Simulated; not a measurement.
# What hybrid functionals make of Ac$_{2}$O$_{3}$

```cif
data_structure
_symmetry_space_group_name_H-M 'P-3m1'
_symmetry_Int_Tables_number 164
_cell_length_a 4.0827
_cell_length_b 4.0827
_cell_length_c 6.2916
_cell_angle_alpha 90.000
_cell_angle_beta 90.000
_cell_angle_gamma 120.000
_cell_volume 90.82
loop_
_atom_site_label
_atom_site_type_symbol
_atom_site_symmetry_multiplicity
_atom_site_Wyckoff_symbol
_atom_site_fract_x
_atom_site_fract_y
_atom_site_fract_z
_atom_site_occupancy
Ac1 Ac 2 d 0.33333 0.66667 0.24495 1
O1 O 1 a 0.00000 0.00000 0.00000 1
O2 O 2 d 0.33333 0.66667 0.64457 1
```

All runs: unnamed code, plane waves and PAW, scalar-relativistic (no spin–orbit coupling), 4×4×2 k-mesh, Gaussian smearing of 0.05 eV, no spin polarisation. Semilocal reference PBE: gap 3.61 eV, pressure 2.3 GPa. The hybrids carry no U.

Q: Order these functionals by the gap that they give, smallest first.
A. revPBE0
B. PBE0-type hybrid with an exact-exchange fraction of 0.3
C. PBE0-type hybrid with an exact-exchange fraction taken as 1/ε∞
D. r2SCAN0-type hybrid with an exact-exchange fraction taken as 1/ε∞

A: C (5.44 eV), A (5.82 eV), D (5.92 eV), B (6.12 eV).

Q: What are the full results?

A: 
```tsv
functional	gap	pressure (GPa)	cutoff (eV)	core-seconds
PBE0-type hybrid with an exact-exchange fraction taken as 1/ε∞	5.44 eV	0.2	600	760
revPBE0	5.82 eV	1.5	600	490
r2SCAN0-type hybrid with an exact-exchange fraction taken as 1/ε∞	5.92 eV	-0.2	600	980
PBE0-type hybrid with an exact-exchange fraction of 0.3	6.12 eV	-0.5	600	490
```

In the PBE0 form the gap grows almost linearly with the exact-exchange fraction, by 0.84 eV for each tenth. The dielectric-dependent PBE0 form takes the fraction 0.221 = 1/ε∞, that is ε∞ = 4.5. On shared hosts the hybrid runs at the reference's cutoff took roughly 82 to 160 times the core time of the semilocal one on the same mesh, with some more bands.

Caveats: core times come from shared hosts and scatter; gaps are read on a coarse mesh; stress loosely converged; the cell was built from a structure type's sites at the measured volume.

Hardware used for the timed runs behind this: 8 threads of Arm Neoverse V1. The machines were shared with other jobs. The program was a development build.
